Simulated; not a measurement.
Method: DFT PBE, scalar-relativistic, plane waves, PAW. All cells share a 420 eV cutoff and Γ-centred k meshes spaced at most about 0.3 Å⁻¹ (about 0.25 or finer for metals, 2π included). No spin polarisation.

Temperature and zero-point effects are left out.

Compare these two cells of Ga₂SnSe₃, each relaxed at this level.

A.

```
CELL_PARAMETERS angstrom
3.96630 0.00000 0.00000
0.00000 3.96630 0.00000
0.00000 0.00000 9.83478
ATOMIC_POSITIONS crystal
Ga 0.00000 0.50000 0.61634
Ga 0.50000 0.00000 0.38366
Sn 0.00000 0.00000 0.00000
Se 0.00000 0.50000 0.34859
Se 0.50000 0.00000 0.65141
Se 0.50000 0.50000 0.00000
```

B.

```
CELL_PARAMETERS angstrom
4.24979 0.00000 0.00000
0.00000 4.24979 0.00000
0.00000 0.00000 9.46882
ATOMIC_POSITIONS crystal
Ga 0.00000 0.00000 0.69108
Ga 0.00000 0.00000 0.30892
Sn 0.00000 0.00000 0.00000
Se 0.00000 0.50000 0.50000
Se 0.50000 0.00000 0.50000
Se 0.50000 0.50000 0.00000
```

Problem. Which form is favoured at zero pressure, and by what margin per atom?

Solution. A is lower, by 170 meV/atom. A has space group P-4m2 (No. 115), 25.8 Å³/atom and no gap on its mesh; B has space group P4/mmm (No. 123), 28.5 Å³/atom and no gap. Counting Se atoms around Ga and Sn (those within 1.25 times the shortest such distance or 1.15 times the sum of covalent radii, 1.27 where that leaves under three), A has Ga 5, Sn 4 and B has Ga 4, Sn 4. Both come from invented guesses. The lowest form computed isn't among them: it has space group P4mm (No. 99), 23.4 Å³/atom and lies 119 meV/atom below the best shown.

No dispersion correction is applied, so the spacing and binding between layers, chains or molecules are poorly described (P-4m2), and this can change margins and order among such cells. Cells relaxed within their symmetry can be saddle points. Some structure types and database cells were kept out of the candidates from the start, so a known form may be missing.
